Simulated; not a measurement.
# SnS2: the cost of one run

Computed with the Python package of the program. Level of theory: DFT PBEsol+D3(BJ) with three-body term, plane waves, PAW.

## (1) The system

The structure is hexagonal, space group P6_3mc (No. 186). The conventional cell has a = 3.676 Å, b = 3.676 Å, c = 12.339 Å, α = 90.00°, β = 90.00°, γ = 120.00°. Around Sn (site symmetry 3m) lie 6 S at 2.58 Å. Around S (site symmetry 3m) lie 3 Sn at 2.58 Å.

The script holds or builds the structure itself.

## (2) Script

Input file sns2.py:

```python
"""Convergence of SnS2 with the plane-wave cutoff."""

import argparse

import dft as az

parser = argparse.ArgumentParser(description="Convergence of SnS2 with the plane-wave cutoff.")
parser.add_argument("--functional", default="pbesol", help="exchange-correlation functional")
parser.add_argument("--dispersion", default="d3bjatm", help="dispersion correction")
parser.add_argument("--mesh", type=int, nargs=3, default=[6, 6, 2], help="k-point sampling")
parser.add_argument("--filling", required=True, help="how the bands are filled")
args = parser.parse_args()

xtal = (
    az.Lattice.of((3.67585, 0.0, 0.0), (-1.83792, 3.18338, 0.0), (0.0, 0.0, 12.33895))
    .atom("Sn", (1 / 3, 2 / 3, 0.62501))
    .atom("Sn", (2 / 3, 1 / 3, 0.12501))
    .atom("S", (2 / 3, 1 / 3, 0.7434))
    .atom("S", (1 / 3, 2 / 3, 0.2434))
    .atom("S", (0.0, 0.0, 0.00659))
    .atom("S", (0.0, 0.0, 0.50659))
)

job = (
    xtal.calculation()
    .functional(args.functional, dispersion=args.dispersion)
    .kpoints(*args.mesh)
    .occupations(args.filling)
    .band_table()
)

rows = []
for value in [250, 300, 350, 400]:
    report = job.basis(value).run().report
    rows.append((value, report["free_energy_ev"] / len(report["lattice"]["sites"]), report["n_iterations"], report["gap_by_band_count_ev"], report["n_pw"]))

print(" cutoff (eV)   F/atom (eV)    iterations  gap by band count (eV)   plane waves")
for row in rows:
    print(f"{str(row[0]):>12s}  {row[1]:12.5f}  {row[2]:12d}  {row[3]:22.3f}  {row[4]:12d}")

# differences from the last row
for row in rows[:-1]:
    shift = 1000 * (row[1] - rows[-1][1])
    print(f"{row[0]}: {shift:+.2f} meV/atom" + ("  (within 2 meV)" if abs(shift) < 2 else ""))
```

## (3) What the engine is handed

The engine receives this input (first run):

```yaml
crystal:
  lattice:
    - [3.67585, 0.0, 0.0]
    - [-1.83792, 3.18338, 0.0]
    - [0.0, 0.0, 12.33895]
  atoms:
    - { symbol: Sn, position: [0.3333333333333333, 0.6666666666666666, 0.62501] }
    - { symbol: Sn, position: [0.6666666666666666, 0.3333333333333333, 0.12501] }
    - { symbol: S, position: [0.6666666666666666, 0.3333333333333333, 0.7434] }
    - { symbol: S, position: [0.3333333333333333, 0.6666666666666666, 0.2434] }
    - { symbol: S, position: [0.0, 0.0, 0.00659] }
    - { symbol: S, position: [0.0, 0.0, 0.50659] }
basis:
  ecutwfc: 250.0
kpoints:
  mp_grid:
    grid: [6, 6, 2]
hamiltonian:
  xc: pbesol
  dispersion: d3bjatm
scf:
  occupations:
    method: fixed
output:
  eigenvalues: true
```

## (4) Running it

The run is started by

```console
$ python sns2.py --filling fixed
```

**Question.** How long does this script take on 1 thread of Arm Neoverse V2, shared host, and how much memory does it need?

About 12 s, with a peak of 0.38 GiB.
